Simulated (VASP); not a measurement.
From an unnamed-code input to VASP: CaF2 (strained fluorite)

Unnamed-code input

```yaml
crystal:
  lattice:
    - [-0.1368992917, 2.6914774011, 2.6914774011]
    - [2.6914774011, -0.1368992917, 2.6914774011]
    - [2.6914774011, 2.6914774011, -0.1368992917]
  atoms:
    - { symbol: Ca, position: [0.0, 0.0, 0.0] }
    - { symbol: F, position: [0.25384067, 0.25384067, 0.25384067] }
    - { symbol: F, position: [0.74615933, 0.74615933, 0.74615933] }
kpoints:
  mp_grid: { grid: [8, 8, 8] }
  band_path:
    path:
      - [0.0, 0.0, 0.0]
      - [0.5, 0.0, 0.5]
      - [0.625, 0.25, 0.625]
      - [0.375, 0.375, 0.75]
      - [0.5, 0.5, 0.5]
      - [0.5, 0.25, 0.75]
      - [0.0, 0.5, 0.5]
    npoints: 1
hamiltonian:
  xc: pbe
scf:
  occupations: { method: fermi_dirac, width: 0.02 }
  n_extra_bands: 4
output:
  forces: true
  stress: true
  eigenvalues: true
```

Which VASP files do the same job?



INCAR

```
PREC = Accurate
NBANDS = 19
NELM = 120
GGA = PE
ENCUT = 520
NSW = 0
LASPH = .TRUE.
SIGMA = 0.02
ISMEAR = -1
EDIFF = 1E-7
LREAL = .FALSE.
LWAVE = .FALSE.
ISIF = 2
LCHARG = .FALSE.
IBRION = -1
```

KPOINTS

```
KPOINTS created by Atomic Simulation Environment
0
Gamma
8 8 8
0 0 0
```

KPOINTS_OPT

```
special points
7
Reciprocal
0.0000000000 0.0000000000 0.0000000000 1
0.5000000000 0.0000000000 0.5000000000 1
0.6250000000 0.2500000000 0.6250000000 1
0.3750000000 0.3750000000 0.7500000000 1
0.5000000000 0.5000000000 0.5000000000 1
0.5000000000 0.2500000000 0.7500000000 1
0.0000000000 0.5000000000 0.5000000000 1
```

POSCAR

```
Ca F
 1.0000000000000000
    -0.1368992917000000    2.6914774011000002    2.6914774011000002
     2.6914774011000002   -0.1368992917000000    2.6914774011000002
     2.6914774011000002    2.6914774011000002   -0.1368992917000000
 Ca  F
   1   2
Cartesian
  0.0000000000000000  0.0000000000000000  0.0000000000000000
  1.3316622458171476  1.3316622458171476  1.3316622458171476
  3.9143932646828516  3.9143932646828516  3.9143932646828516
```

VASP ran with the recommended PBE PAW datasets (24 valence electrons in the cell). Other inputs would serve too.

Datasets and cutoffs are each program's own. VASP's cell holds 24 valence electrons and the unnamed code's 24. The unnamed code's stress includes a Pulay correction; VASP's doesn't.

The PBE single point behind this (3 atoms in its input) took 37 s (wall time) on one MPI rank of Intel Xeon Platinum 8488C. The command was `mpirun -np 1 vasp_std`. The host was shared with other jobs, which can slow a run.
